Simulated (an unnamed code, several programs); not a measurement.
An ordered 4-atom cell of Al2SbP on the wurtzite lattice (P3m1), relaxed with PBE in the unnamed code (plane waves, PAW): it is trigonal, P3m1 (No. 156); conventional cell a = 4.128 Å, c = 6.826 Å, 25.19 Å³ an atom. Around P lie 4 Al at 2.40–2.48 Å; around Sb lie 4 Al at 2.61–2.69 Å; around Al lie 1 P at 2.40 Å and 3 Sb at 2.61 Å; around Al lie 3 P at 2.48 Å and 1 Sb at 2.69 Å. The cell was then scaled with its shape and fractional coordinates held, which makes it stiffer than a relaxed compression. The cell comes from a prototype generator: it can be a known phase or a hypothetical one. Spin polarisation is off.

```csv
V (Å³/atom),E (meV/atom)
23.679,20.26
24.435,4.86
25.190,0.00
26.702,15.87
```

(1) Pass a cubic E = c₀ + c₁u + c₂u² + c₃u³, with u = V − 25.002 Å³, through these points.

(2) Where is the minimum, and what bulk modulus follows?

(3) Predict the energy and the pressure at the withheld volume, 25.946 Å³.

Results:

(1) c₀ = 0.31, c₁ = -3.171, c₂ = 8.235, c₃ = -0.5795 (meV and Å³).

(2) dE/du = 0 at u = +0.197, so V₀ = 25.20 Å³. B = V₀ d²E/dV² = 25.20 × (2c₂ + 6c₃u) = 25.20 × 15.786 = 398 meV/Å³, and 1 meV/Å³ is 0.16022 GPa: 64 GPa. A third-order Birch-Murnaghan fit to all five points gives 25.20 Å³ and 63 GPa.

(3) With u = +0.944: E ≈ 4.17 meV and P = −dE/dV ≈ -1.73 GPa. The run gives 4.12 meV and, from its stress, -1.73 GPa.

Run times: 5 of the runs behind this (PBE single point; inputs of 4 atoms) took 2.1 to 2.3 s of wall time each (median 2.1 s), on 2 threads of Arm Neoverse V2. Launch command: `dft run input.yaml --threads 2 --pin off --max-ram 2764MiB --backend cpu --events-out ev --progress --plain --runs-dir out`. The hosts were shared, so the times are rough. The unnamed code was a development build.
